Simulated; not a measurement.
A 12-atom cell of Mg3CdF8 built on the fluorite structure, 12 atoms and 106 valence electrons in a cell of about 129 Å³, was run 10 times, each time on 1 × NVIDIA H100 80GB HBM3 with 2 threads of AMD EPYC 7R13 Processor (Zen 3), on a shared host.

```json
{"run": "relaxation, PBE", "k mesh": "4×4×6", "irreducible k": "28", "cutoff (eV)": "420", "plane waves": "2617", "bands": "65", "SCF iterations": "55", "wall time": "?", "peak host memory (GiB)": "?"}
{"run": "relaxation, r2SCAN", "k mesh": "4×4×6", "irreducible k": "28", "cutoff (eV)": "500", "plane waves": "3303", "bands": "65", "SCF iterations": "35", "wall time": "5.7 s", "peak host memory (GiB)": "1.3"}
{"run": "bands, PBE", "k mesh": "4×4×8", "irreducible k": "35", "cutoff (eV)": "420", "plane waves": "2501", "bands": "60", "SCF iterations": "6", "wall time": "?", "peak host memory (GiB)": "?"}
{"run": "single point, r2SCAN", "k mesh": "4×4×8", "irreducible k": "35", "cutoff (eV)": "500", "plane waves": "3303", "bands": "60", "SCF iterations": "7", "wall time": "?", "peak host memory (GiB)": "?"}
{"run": "single point, HSE06", "k mesh": "4×4×4", "irreducible k": "21", "cutoff (eV)": "420", "plane waves": "2501", "bands": "60", "SCF iterations": "15", "wall time": "46 s", "peak host memory (GiB)": "3.3"}
{"run": "single point, PBE+SOC", "k mesh": "4×4×8", "irreducible k": "35", "cutoff (eV)": "420", "plane waves": "2501", "bands": "120", "SCF iterations": "11", "wall time": "?", "peak host memory (GiB)": "?"}
{"run": "field response, r2SCAN", "k mesh": "4×4×6", "irreducible k": "52", "cutoff (eV)": "500", "plane waves": "3303", "bands": "65", "SCF iterations": "10", "wall time": "35 s", "peak host memory (GiB)": "3.3"}
{"run": "relaxation, PBEsol", "k mesh": "4×4×6", "irreducible k": "28", "cutoff (eV)": "420", "plane waves": "2509", "bands": "65", "SCF iterations": "43", "wall time": "?", "peak host memory (GiB)": "?"}
{"run": "Γ phonons, PBEsol", "k mesh": "4×4×6", "irreducible k": "52", "cutoff (eV)": "420", "plane waves": "2509", "bands": "65", "SCF iterations": "11", "wall time": "32 s", "peak host memory (GiB)": "2.5"}
{"run": "single point, PBE0", "k mesh": "4×4×4", "irreducible k": "21", "cutoff (eV)": "420", "plane waves": "2501", "bands": "60", "SCF iterations": "15", "wall time": "48 s", "peak host memory (GiB)": "3.3"}
```

Task: Estimate the missing times and memories.

Result:

| run | wall time | peak host memory (GiB) |
| --- | --- | --- |
| relaxation, PBE | 10 s | 1.3 |
| relaxation, PBEsol | 8 s | 1.3 |
| single point, r2SCAN | 4.2 s | 1.4 |
| single point, PBE+SOC | 8.5 s | 1.4 |
| bands, PBE | 4.6 s | 1.3 |

Only the levels marked +SOC include spin-orbit coupling.
